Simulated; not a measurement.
**Two states of CuF2**

```
Cu F
1.0
     3.44637   -0.01510   -0.01418
    -0.02084    4.67982    0.04772
     0.54123    0.04549    4.73509
Cu F
2 4
Direct
  0.98837 0.00203 0.00288
  0.47450 0.52673 0.50982
  0.94591 0.31328 0.27848
  0.55375 0.80007 0.19153
  0.04673 0.72018 0.70907
  0.47678 0.21223 0.78721
```

The numbers come from plane-wave PAW DFT: r2SCAN, 500 eV, 5×4×4 (shifted by 0.5, 0.5, 0.5 steps) k points, methfessel-paxton occupations (width 0.0133 eV). Nothing was relaxed.

State A: Cu1 up, Cu2 up (collinear spin). State B: Cu1 up, Cu2 down (collinear spin).

Question: Compare the two self-consistent states.

Answer: State B is lower by 6.3 meV an atom at zero smearing.

```json
{"state": "A", "free energy (meV/atom)": "6.3", "largest moment in a small sphere (μB)": "0.79", "net moment (μB/cell)": "2.00", "gap on mesh (eV)": "0.80", "pressure (GPa)": "-9.2", "largest force (eV/Å)": "1.30"}
{"state": "B", "free energy (meV/atom)": "0.0", "largest moment in a small sphere (μB)": "0.74", "net moment (μB/cell)": "0.00", "gap on mesh (eV)": "1.03", "pressure (GPa)": "-9.4", "largest force (eV/Å)": "1.30"}
```

Origin: a strained cell with displaced atoms, so it need not be a known compound. Caveats: an odd or shifted mesh can miss the band edges, so this level's true gap may be smaller.

Cost: of two timed runs behind this (inputs of 6 atoms), the shorter took 76 s of wall time and the longer 78 s, on one thread (processor not recorded). The program was a development build.
